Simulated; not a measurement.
input.yaml

```yaml
crystal:
  lattice:
    - [3.130302798, 0.0, 0.0]
    - [0.0, 3.130302798, 0.0]
    - [0.0, 0.0, 3.130302798]
  atoms:
    - { symbol: Lu, position: [0.0, 0.0, 0.0] }
hamiltonian:
  xc: lda
  pseudopotentials:
    kind: paw
    paw:
      Lu: "pseudopotentials/Lu.paw"
basis:
  ecutwfc: 420
  fft_grid_basis: typed
kpoints:
  mp_grid: { grid: [12, 12, 12], shift: [0, 0, 0] }
magnetization:
  spin_polarized: false
scf:
  occupations: { method: fermi_dirac, width: 0.1 }
  lower_state_search: "off"
output:
  stress: true
```

and its output:

```
Warning: the record states the generating functional pbe (its physics header spells it `PBE`), which answers neither for hamiltonian.xc's functional nor for the lda family's — results may be inconsistent (PPs are generated against a specific XC)
Engine: dft, aarch64-unknown-linux-gnu
Pseudopotentials: kind: paw
Pseudopotential: Lu, paw, valence charge 25, recommended cutoff 420 eV (normal) 
Functional definition: SPW92
  exchange = slater_x
  correlation = pw_c
Crystal: 1 atoms, lattice volume = 30.673 Å³
Basis set: ecut = 420 eV, 619 PW (Γ)
Bands: 17, of which v1, the nominal top of the filled ones, is band 13 counted from 1 (12 counted from 0)
Symmetry: 48 space group operations
Space group: Pm-3m (ITA 221), of the structure as read, at distance tolerance 3.1e-5 Å
k-points: 84 of 1728
Non-local potential: Lu, projectors of the file, l = 0: 3, l = 1: 2, l = 2: 2, l = 3: 3
PAW form: soft (Blöchl's): semilocal exchange-correlation on the pseudo side does not see the compensation charge
PAW frozen core: Lu, regenerated for the run's functional, and the local potential with it (the file was generated under x = pbe(κ = 0.804, μ = 0.2195149727645171), c = pbe(β = 0.06672455060314922))
PAW one-centre angular grid: Lu, 590 points (default); XC on 64 Gauss nodes
Initial density: superposition of atomic densities (neutral atoms: chi_scale 0, normalization atom), corrected by the library's trained network
Initial wavefunctions: pseudopotential atomic-orbital guess
Functional: x = slater, c = lda
SCF iter   1: F=—  HF=-14492.152390 eV  |F-HF|=—  |Δ(HF+E_count)|=         —  Δρ=6.33e-3  dr2=1.84e-2  ethr=1.77e-3  ⟨swp⟩=5.1  Hψ=7815  notcnv=0
SCF iter   2: F=—  HF=-14492.147764 eV  |F-HF|=—  |Δ(HF+E_count)|=   4.63e-3  Δρ=4.72e-3  dr2=8.76e-3  ethr=7.35e-5  ⟨swp⟩=2.0  Hψ=3184  notcnv=0
SCF iter   3: F=—  HF=-14492.144092 eV  |F-HF|=—  |Δ(HF+E_count)|=   3.67e-3  Δρ=2.40e-3  dr2=2.36e-3  ethr=3.51e-5  ⟨swp⟩=2.0  Hψ=2064  notcnv=0
SCF iter   4: F=—  HF=-14492.143607 eV  |F-HF|=—  |Δ(HF+E_count)|=   4.85e-4  Δρ=6.69e-4  dr2=1.30e-4  ethr=9.45e-6  ⟨swp⟩=3.0  Hψ=2574  notcnv=0
SCF iter   5: F=—  HF=-14492.143547 eV  |F-HF|=—  |Δ(HF+E_count)|=   6.00e-5  Δρ=1.80e-4  dr2=4.40e-6  ethr=5.19e-7  ⟨swp⟩=2.0  Hψ=2260  notcnv=0
SCF iter   6: F=—  HF=-14492.143544 eV  |F-HF|=—  |Δ(HF+E_count)|=   3.42e-6  Δρ=8.40e-5  dr2=1.17e-6  ethr=1.76e-8  ⟨swp⟩=3.2  Hψ=3232  notcnv=0
SCF iter   7: F=-14492.143543 eV  HF=-14492.143543 eV  |F-HF|=1.53e-8  |Δ(HF+E_count)|=   2.30e-7  Δρ=2.09e-5  dr2=6.62e-8  ethr=4.00e-10  ⟨swp⟩=5.2  Hψ=8599  notcnv=0
SCF 1 converged in 7 iterations: F = -14492.143543 eV  dr2 = 6.62e-8
SCF converged after 7 iterations
Free energy (F): -14492.143543 eV
Harris-Foulkes:  -14492.143543 eV  (|F-HF|=1.53e-8)
Internal energy: -14492.078638 eV  (E = F + TS)
E sigma→0 (E₀):  -14492.111091 eV
Entropy (-TS):   -0.064906 eV (-64.906 meV/atom)
Fermi energy:    12.563078 eV
--- Per-component energies (eV) ---
  E_band       = -39.897769
  E_kinetic    = 418.549848
  E_local      = -7007.995124  (includes V_loc(G=0)·N_el)
  E_nonlocal   = 589.626719
  E_hartree    = 2936.825270
  E_xc         = -215.303795
  E_vxc        = -256.481535  (∫ρ·V_xc dr)
  E_paw        = -7137.413545  (= ΣΔE_a)
  E_vpaw       = 342.748149  (= ΣTr[D̂ρ^β])
  E_aug_tail   = 0.000031  (compensation charges beyond the density's cutoff)
  E_ewald      = -4078.686678
  E_core_change = 2.318635  (= ΣΔE_core)
  E_smearing   = -0.064906  (= −TS)
  E_closure    = 0.000000  (closes the sum)
  Σ components = -14492.143543   (vs F -14492.143543, Δ=0.00e0)
--- Stress (GPa, compression-positive) ---
       -2.276675       0.000000       0.000000
        0.000000      -2.276675       0.000000
        0.000000       0.000000      -2.276675
  P = ⅓ Tr σ = -2.2767 GPa (-22.767 kbar)
```

Time and hardware: the run behind this took 1.3 s of wall time on 2 threads (processor not recorded). The program was a development build.
